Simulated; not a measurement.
All numbers below come from an electronic-structure code, DFT PBE, scalar-relativistic, plane waves, PAW. Settings: cutoff 420 eV, Γ-centred meshes spaced at most about 0.3 Å⁻¹, and about 0.25 Å⁻¹ or finer for metals (2π included), Gaussian smearing. No spin polarisation.

Energies over the elements count from the elements' standard structures at the same level, with no fitted energy shifts.

Temperature and zero-point effects are left out. The comparison covers the computed candidates alone. No dispersion correction is applied, so the spacing and binding between layers, chains or molecules are poorly described. These runs have no spin–orbit coupling, which can matter for Pb. Kohn–Sham gaps at this level usually fall short of measured ones. The missing spin–orbit coupling can work the other way here. The reference form of S is held partly by dispersion forces, which this level lacks.

A search for SiPbS3 gave 7 distinct relaxed structures. Coordination counts S atoms around Pb and Si (those within 1.25 times the shortest such distance or 1.15 times the sum of covalent radii, 1.27 where that leaves under three; a plus sign parts nearer from farther groups; the shortest distance is added where it exceeds 1.18 times the sum of covalent radii). Cells relaxed within their symmetry can be saddle points.

Problem. Which structure of SiPbS3 came out lowest?

Solution. The one with space group Pm (No. 6), reached from: a relaxed cell, shaken at random and relaxed again. It has a = 5.920 Å, b = 3.678 Å, c = 6.322 Å, β = 96.6°, 27.3 Å³/atom, a gap of 1.42 eV on the mesh. Si has 2 S at 2.08 Å and 2 S at 2.29 Å; Pb has 5 S at 2.89–2.97 Å; S on its first site has 1 Si at 2.08 Å and 2 Pb at 2.91 Å; S on its second site is surrounded by 1 Si at 2.08 Å and 2 Pb at 2.97 Å; 1 more site not described. Its energy over the elements is −0.536 eV/atom. It lies below the elements, which doesn't yet make it stable against other compounds or structures. An observed structure of this formula, if there is one, may be missing.

Space group Pm (No. 6). a = 5.920 Å, b = 3.678 Å, c = 6.322 Å, α = 90.00°, β = 96.62°, γ = 90.00°
```
atom  site  symmetry       x       y       z
  Si    1b         m  0.2221  0.5000  0.7610
  Pb    1a         m  0.6617  0.0000  0.5417
   S    1b         m  0.8939  0.5000  0.8498
   S    1b         m  0.2713  0.5000  0.4401
   S    1a         m  0.4111  0.0000  0.9073
```

Problem. How much higher is the R-3c structure with 20.1 Å³/atom and coordination Si 6, Pb 3+6 (reached from: calcite type (R-3c))?

Solution. 273 meV/atom. Its gap on the mesh is 0.32 eV.

Problem. How much higher is the P4mm structure with 26.7 Å³/atom and coordination Si 4 from 2.6 Å, Pb 1+4 (reached from: tetragonal perovskite type (P4mm))?

Solution. 0.78 eV/atom. It has no gap on its mesh.

Some candidate types were left out of the draw beforehand, so a known form may be missing.
